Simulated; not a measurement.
## Zr₄B₂S: from a guess to a relaxed structure

Method: DFT PBE, scalar-relativistic, plane waves, PAW. Cutoff 420 eV, Gaussian smearing, Γ-centred meshes. Cell and atoms relax first on a coarse mesh, the cell is then made exact in the group found at 0.06 to 0.08 Å, and last on a converged mesh; the steps can't lower the symmetry of their start. No spin polarisation.

A trial structure of Zr₄B₂S was built thus: species swapped into a database cell of K4CdP2 (R-3m, No. 166), with Zr on the K sites, S on the Cd sites and B on the P sites. Lengths were set from tabulated atomic sizes, so they are only a guess.

```
Zr B S
1.0
     2.27129    1.31133    7.21794
    -2.27129    1.31133    7.21794
     0.00000   -2.62265    7.21794
Zr B S
4 2 1
Direct
  0.89270 0.89270 0.89270
  0.70786 0.70786 0.70786
  0.29214 0.29214 0.29214
  0.10730 0.10730 0.10730
  0.41146 0.41146 0.41146
  0.58854 0.58854 0.58854
  0.50000 0.50000 0.50000
```

Energies over the elements count from the elements' standard structures at the same level, with no fitted energy shifts.

**Question.** What does it relax into?

**Answer.** The symmetry stays R-3m (No. 166). The volume per atom shrinks by 6.0 %, from 18.4 to 17.3 Å³. The shortest distance goes from 1.92 Å (B–S) to 2.35 Å (Zr–B). The ratio c/a of the conventional cell changes by a factor of 1.98. Conventional cell: a = 3.543 Å, c = 33.460 Å. Around Zr on its first site lie 3 B at 2.47 Å and 3 S at 2.66 Å; Zr on its second site has 3 B at 2.35 Å; B is surrounded by 6 Zr at 2.35–2.47 Å; S is surrounded by 6 Zr at 2.66 Å.

```xyz
7
Lattice="1.7713 1.0227 11.1532 -1.7713 1.0227 11.1532 0.0000 -2.0453 11.1532" Properties=species:S:1:pos:R:3 pbc="T T T"
Zr    0.0000    0.0000   29.5765
Zr    0.0000    0.0000   23.6471
Zr    0.0000    0.0000    9.8126
Zr    0.0000    0.0000    3.8832
B     0.0000    0.0000   13.6492
B     0.0000    0.0000   19.8105
S     0.0000    0.0000   16.7298
```

**Question.** How does it come out in energy, and is it a metal?

**Answer.** The energy over the elements is −0.78 eV/atom and the gap on the 12×12×12 mesh of the 7-atom cell is 0 eV (a metal).

The last run used Gaussian smearing of 0.10 eV. The reference form of S is held partly by dispersion forces, which this level lacks. Symmetry constrained the relaxation, so the result can be a saddle point. Another cell of the same search, in P2/m, lies 72 meV/atom lower, so this cell isn't the stable form at this level.

Wall-clock times with 7 atoms in the input, where recorded: PBE single point, 88 s; PBE cell relaxation (3 runs), 2.2 to 22 min each. They ran on one thread of Intel Xeon at 2.5 GHz (Skylake/Cascade Lake). Launch command: `dft run input.yaml --threads 1 --pin off --max-ram 2560MiB --backend cpu --events-out ev --progress --plain --runs-dir out`. The times give a sense of scale, and aren't a controlled comparison. The hosts were shared, so the times are rough. The program was a development build.
